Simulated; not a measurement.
Method: DFT PBE, scalar-relativistic, plane waves, PAW, and for the lanthanide a 4f-in-core norm-conserving potential. Settings: cutoff 660 eV, Γ-centred meshes spaced at most about 0.3 Å⁻¹, and about 0.25 Å⁻¹ or finer for metals (2π included), Gaussian smearing. No spin polarisation.

These are static total energies at zero pressure.

Question: Order these relaxed structures of Pr₄O by energy, lowest first, with the energy over the lowest of them.
A.

Space group Pm-3m (No. 221). a = 5.177 Å, b = 5.177 Å, c = 5.177 Å, α = 90.00°, β = 90.00°, γ = 90.00°
| atom | site | symmetry | x | y | z |
| --- | --- | --- | --- | --- | --- |
| Pr | 3c | 4/mm.m | 0.0000 | 0.5000 | 0.5000 |
| Pr | 1a | m-3m | 0.0000 | 0.0000 | 0.0000 |
| O | 1b | m-3m | 0.5000 | 0.5000 | 0.5000 |

B.

Space group P4/mmm (No. 123). a = 6.550 Å, b = 6.550 Å, c = 3.275 Å, α = 90.00°, β = 90.00°, γ = 90.00°
| atom | site | symmetry | x | y | z |
| --- | --- | --- | --- | --- | --- |
| Pr | 4k | m.2m | 0.7428 | 0.7428 | 0.5000 |
| O | 1c | 4/mmm | 0.5000 | 0.5000 | 0.0000 |

C.

Space group Im-3m (No. 229). a = 6.463 Å, b = 6.463 Å, c = 6.463 Å, α = 90.00°, β = 90.00°, γ = 90.00°
```csv
atom,site,symmetry,x,y,z
Pr,8c,.-3m,0.2500,0.2500,0.2500
O,2a,m-3m,0.0000,0.0000,0.0000
```

Answer: A (0 meV/atom), C (626 meV/atom), B (679 meV/atom). Counting Pr atoms around O (those within 1.25 times the shortest such distance or 1.15 times the sum of covalent radii, 1.27 where that leaves under three): A has O 6; C has O 8; B has O 8. All come from invented guesses. Shaken at random and relaxed again, A came back.

Cells without such a test can be saddle points. Some candidate types were left out of the draw beforehand, so a known form may be missing.

The lanthanide is trivalent by construction, without f bands, f moments or other valences.
